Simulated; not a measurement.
## Mg started on an Al site next to H started midway between two neighbours in wurtzite AlN, 97 atoms, charge −1

All numbers come from an electronic-structure code (PAW, plane waves, no spin–orbit coupling) at the single k point (¼, ¼, ¼) without its symmetry partners. The atoms were relaxed with PBEsol in a fixed cell; other functionals are single points on those atoms unless said otherwise. The valence top and gap of the host come from its small cell on a dense mesh, with the band extrema sought between the mesh points, lined up by the mean potential, PBEsol gap 4.09 eV, HSE06 gap 5.54 eV. The charge correction uses an assumed dielectric constant of 8.5.

Cell: a = 9.341 Å, b = 10.787 Å, c = 9.967 Å, α = 90.00°, β = 90.00°, γ = 90.00°.

Nearest atoms after relaxation, from the placed atom (for vacancies from the middle of the vacant sites): H at 1.93 Å, N at 2.01 Å, N at 2.04 Å, N at 2.04 Å, N at 2.09 Å, Al at 3.04 Å, N at 3.04 Å, Al at 3.07 Å.

Chemical potentials μ are those of reference phases of the elements at zero temperature by the same functional (the usual solids, diamond for C, grey Sn, and the molecules H2, N2, O2, F2, Cl2, Br2 and S8).

| functional | E(defect) − E(host) − Σ nμ + q·E_VBM (eV) | monopole (eV) | alignment (eV) | formation energy at E_F = VBM (eV) | moment (μB) | wall time, shared host |
| --- | --- | --- | --- | --- | --- | --- |
| PBEsol | 6.12 | 0.24 | -0.01 | 6.35 | 1.0 | 9.2 min on 7 threads of Neoverse-V2 (relaxation) |

(1) Estimate the formation energy and moment that HSE06 gives on these atoms.

HSE06 one-electron levels near the gap (the ten most localised at most), from the host's valence top, not corrected for the charge's images:

| level (eV) | spin | filling | atoms sharing it | element of the atom with most weight |
| --- | --- | --- | --- | --- |
| -0.20 | up | 1.00 | 15.4 | N |
| -0.10 | down | 1.00 | 14.3 | N |
| -0.07 | up | 1.00 | 14.9 | N |
| -0.01 | up | 1.00 | 12.7 | N |
| 0.03 | down | 1.00 | 10.8 | N |
| 0.09 | down | 1.00 | 10.4 | N |
| 0.87 | up | 1.00 | 7.9 | H |
| 3.44 | down | 0.00 | 4.4 | H |

All elements are taken at their own reference at once; growth conditions shift these energies, within the limits that competing phases set.

One k point and a cell of this size can leave errors of several tenths of an eV in such numbers.

Answers

(1) 7.61 eV at E_F = VBM (7.38 eV before the monopole term 0.24 eV and the alignment -0.01 eV), moment 1.0 μB.

The extra electron appears to sit in a hydrogen-related orbital rather than fill a hole on the acceptor. The moment of 1.0 μB matches one filled spin-up level at 0.87 eV, low in the HSE06 gap, and its empty spin-down partner at 3.44 eV, both with most weight on H. Simple electron counting explains this: Mg has one valence electron fewer than the Al it replaces, and hydrogen's electron can make up the deficit, leaving a proton beside negatively charged Mg. One more electron then gives a centre resembling neutral atomic hydrogen, whose singly occupied orbital is split by exchange. Both levels spread over several atoms, however, so the spin is probably shared with the surroundings rather than confined to a free-atom-like 1s orbital. HSE06 gives the higher formation energy, probably in part because its deeper valence edge makes the added electron costlier. Hydrogen in wide-gap nitrides typically favours its positive or negative state over the neutral one, so this paramagnetic configuration may be only metastable; establishing that would require the energies of the neighbouring charge states.
